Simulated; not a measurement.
Structure relaxation of Zr₃P

Theory: DFT PBE, scalar-relativistic, plane waves, PAW. Cutoff 420 eV, Γ-centred k mesh, Gaussian smearing, no spin polarisation in the final step.

A relaxed cell is given with its space group left out.

```
Zr P
1.0
    -2.05473    2.05473    4.67496
     2.05473   -2.05473    4.67496
     2.05473    2.05473   -4.67496
Zr P
3 1
Direct
  0.50000 0.50000 0.00000
  0.25000 0.75000 0.50000
  0.75000 0.25000 0.50000
  0.00000 0.00000 0.00000
```

The zero of energy is the elements' standard structures at the same level; no fitted shifts are applied.

Question: What space group does it have?

Answer: I4/mmm (No. 139). Conventional cell: a = 4.109 Å, c = 9.350 Å. Around Zr on Wyckoff site b (1 atom of the primitive cell) lie 4 P at 2.91 Å and 8 Zr at 3.11 Å; Zr on Wyckoff site d (2 atoms of the primitive cell) has 4 Zr at 2.91 Å, 4 P at 3.11 Å and 4 Zr at 3.11 Å; P is coordinated by 4 Zr at 2.91 Å and 8 Zr at 3.11 Å.

Question: What is its formation energy per atom?

Answer: -0.36 eV/atom.

Question: Is it a metal?

Answer: Yes, bands cross the Fermi level on the 16×16×16 mesh.

The final run used a 16×16×16 mesh on its 4-atom cell and 0.10 eV smearing. For metals, differences of a few meV/atom aren't resolved. The cell came from a trial start, so Zr₃P may not exist in this structure.

Cost: 3 runs of about 4.1 core-minutes in all, on Arm Neoverse V1 (shared hosts).